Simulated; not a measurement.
Structure optimisation: bismuth, hcp

All numbers below come from DFT, PBEsol, plane waves (420 eV) with PAW, scalar-relativistic. The PAW files were generated under PBE, with cores re-solved for the functional.

k-point mesh 10×10×6, Fermi-Dirac smearing 0.1 eV, no spin polarisation. Cell and atoms relax.

Starting structure:

```yaml
crystal:
  lattice:
    - [3.55798, 0.00000, 0.00000]
    - [-1.77899, 3.08130, 0.00000]
    - [0.00000, 0.00000, 5.81019]
  atoms:
    - { symbol: Bi, position: [0.33333, 0.66667, 0.25000] }
    - { symbol: Bi, position: [0.66667, 0.33333, 0.75000] }
```

**Question.** What cell does the relaxation end in?

**Answer.** P6_3/mmc with a = 3.485 Å, c = 5.715 Å (c/a = 1.640); 30.06 Å³ per atom against 31.85 at the start (-5.6 %).

**Question.** How much energy does the relaxation gain?

**Answer.** 18.2 meV per atom.

The PBEsol relaxation behind this (2 atoms in its input) took 4.5 s of wall time on 2 threads (processor not recorded). The program was a development build.
